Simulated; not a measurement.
Structure optimisation: chromium, dhcp

All numbers below come from DFT, r2SCAN, plane waves (500 eV) with PAW, scalar-relativistic. The PAW files were generated under PBE, with cores re-solved for the functional.

k-point mesh 14×14×4, Fermi-Dirac smearing 0.05 eV, starting moments 1.50 ×2, -1.50 ×2 μB. Cell and atoms relax.

Starting structure:

```yaml
crystal:
  lattice:
    - [2.569259227, 0.0, 0.0]
    - [-1.2846296135, 2.2250437595, 0.0]
    - [0.0, 0.0, 8.3912006354]
  atoms:
    - { symbol: Cr, position: [0.0, 0.0, 0.0], spin: 1.5 }
    - { symbol: Cr, position: [0.0, 0.0, 0.5], spin: 1.5 }
    - { symbol: Cr, position: [0.3333333333, 0.6666666667, 0.25], spin: -1.5 }
    - { symbol: Cr, position: [0.6666666667, 0.3333333333, 0.75], spin: -1.5 }
hamiltonian:
  xc: r2scan
  pseudopotentials:
    kind: paw
    paw:
      Cr: "pseudopotentials/Cr.paw"
basis:
  ecutwfc: 500
  fft_grid_basis: typed
kpoints:
  mp_grid: { grid: [14, 14, 4], shift: [0, 0, 0] }
magnetization:
  spin_polarized: true
scf:
  occupations: { method: fermi_dirac, width: 0.05 }
relax:
  max_steps: 60
  f_tol: 0.01
  cell: {}
```

**Question.** The pressure at the start is 13.7 GPa. By how much does the volume change?

**Answer.** From 11.99 to 14.23 Å³ per atom, 18.7 %. The final cell has a = 2.875 Å, c = 7.949 Å (c/a = 2.764).

**Question.** How much energy does the relaxation gain?

**Answer.** 234.5 meV per atom.

**Question.** Which magnetic state does it end in?

**Answer.** ferrimagnetic, largest moment 2.94 μB in the atomic sphere; moments -2.94 ×2, 2.78 ×2 μB.

Timing: the r2SCAN relaxation behind this (4 atoms in its input) needed 11 min of wall time on one thread of Intel Xeon Platinum 8259CL (Skylake/Cascade Lake). Launch command: `dft run input.yaml --threads 1 --pin off --max-ram 3584MiB --backend cpu --events-out ev --progress --plain --runs-dir out`. The host was shared, and the program was a development build.
